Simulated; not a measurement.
# SrHfN2: a single-point run

Wanted: a converged single-point run for SrHfN2, and a check of what comes out. The structure is shown as the input types it. The cell is built on a prototype (ordering on rocksalt) and needn't be the phase found in nature.

Method: density functional or hybrid calculation with the settings of its input, plane waves (as first typed).

1 further run of the same task is left out (for a known fault of the program).

## 1. The structure to begin with

It takes space group R-3m (No. 166, trigonal). The conventional cell has a = 3.341 Å, b = 3.341 Å, c = 17.711 Å, α = 90.00°, β = 90.00°, γ = 120.00°. Sr (site symmetry -3m) has 6 N at 2.63 Å as nearest neighbours. Hf (site symmetry -3m) is surrounded by 6 N at 2.26 Å. N (site symmetry 3m) is surrounded by 3 Hf at 2.26 Å and 3 Sr at 2.63 Å.

Structure file:

```cif
data_structure
_symmetry_space_group_name_H-M 'P 1'
_symmetry_Int_Tables_number 1
_cell_length_a 6.2109
_cell_length_b 6.2109
_cell_length_c 6.2109
_cell_angle_alpha 31.207
_cell_angle_beta 31.207
_cell_angle_gamma 31.207
_cell_volume 57.08
loop_
_atom_site_label
_atom_site_type_symbol
_atom_site_fract_x
_atom_site_fract_y
_atom_site_fract_z
_atom_site_occupancy
Sr1 Sr 0.00000 0.00000 0.00000 1
Hf1 Hf 0.50000 0.50000 0.50000 1
N1 N 0.23280 0.23280 0.23280 1
N2 N 0.76720 0.76720 0.76720 1
```

## 2. Input and run

Contents of input.yaml:

```yaml
crystal:
  lattice:
    - [1.6705994971, 0.9645210694, 5.9037522558]
    - [-1.6705994971, 0.9645210694, 5.9037522558]
    - [0.0, -1.9290421387, 5.9037522558]
  atoms:
    - { symbol: Sr, position: [1.0, 0.0, 0.0] }
    - { symbol: Hf, position: [0.5, 0.5, 0.5] }
    - { symbol: "N", position: [0.2328027149, 0.2328027149, 0.2328027149] }
    - { symbol: "N", position: [0.7671972851, 0.7671972851, 0.7671972851] }
kpoints:
  mp_grid: { grid: [6, 6, 6] }
hamiltonian:
  xc: r2scan
scf:
  occupations: { method: fixed }
  n_extra_bands: 5
  mixing: { beta: 0.005 }
  max_iter: 86
output:
  forces: true
  stress: true
  eigenvalues: true
```

Run with:

```
$ dft run input.yaml --threads 4 --pin off --max-ram 3686MiB --backend cpu --events-out ev --progress --plain --runs-dir out
```

What happens when this is run?

The run converged and reported no error. That alone doesn't make the input a sound one.

The suspect setting: scf.mixing.beta is 0.005. The risk: mixing too weak. Here it converged all the same; such a setting changes the road, not the converged state.

The test: delete scf.mixing.beta (the default then holds).

Timing: of two timed runs behind this (inputs of 4 atoms), the shorter took 2.8 s of wall time and the longer 7.6 s, on 4 threads of Arm Neoverse V2. Of these: r2SCAN single point, 2.8 s. The hosts were shared, so the times are rough. The program was a development build.
